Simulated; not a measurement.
A crystal relaxed with r2SCAN has space group P-4m2 (No. 115) and a = 3.931 Å, c = 5.642 Å.

```
atom  site       x       y       z
  Xx    1a  0.0000  0.0000  0.0000
  Se    2g  0.0000  0.5000  0.2428
  Ga    1c  0.5000  0.5000  0.5000
```

r2SCAN gives a direct gap of 0.23 eV at Γ. HSE06 gives a direct gap of 0.97 eV at Γ. Meshes: r2SCAN 6×6×4, HSE06 4×4×4.

Problem. Which element is Xx?
A. Cu
B. Au
C. Ag
D. Li

Solution. A. Xx is Cu: an ordered 4-atom cell of CuGaSe2 on the zincblende lattice (P-4m2). Cu is surrounded by 4 Se at 2.40 Å; Se is surrounded by 2 Cu at 2.40 Å and 2 Ga at 2.44 Å; Ga is surrounded by 4 Se at 2.44 Å.

Spin-unpolarised throughout. Whether this structure exists isn't addressed.

Spin-orbit coupling is left out.

The meshes of the hybrids are coarse, so their gaps aren't converged to the digits shown.

Cost: 6 timed runs behind this (inputs of 4 atoms) took 8.6 s to 2.4 min of wall time each (median 19 s), on 2 threads (processor not recorded). The program was a development build.
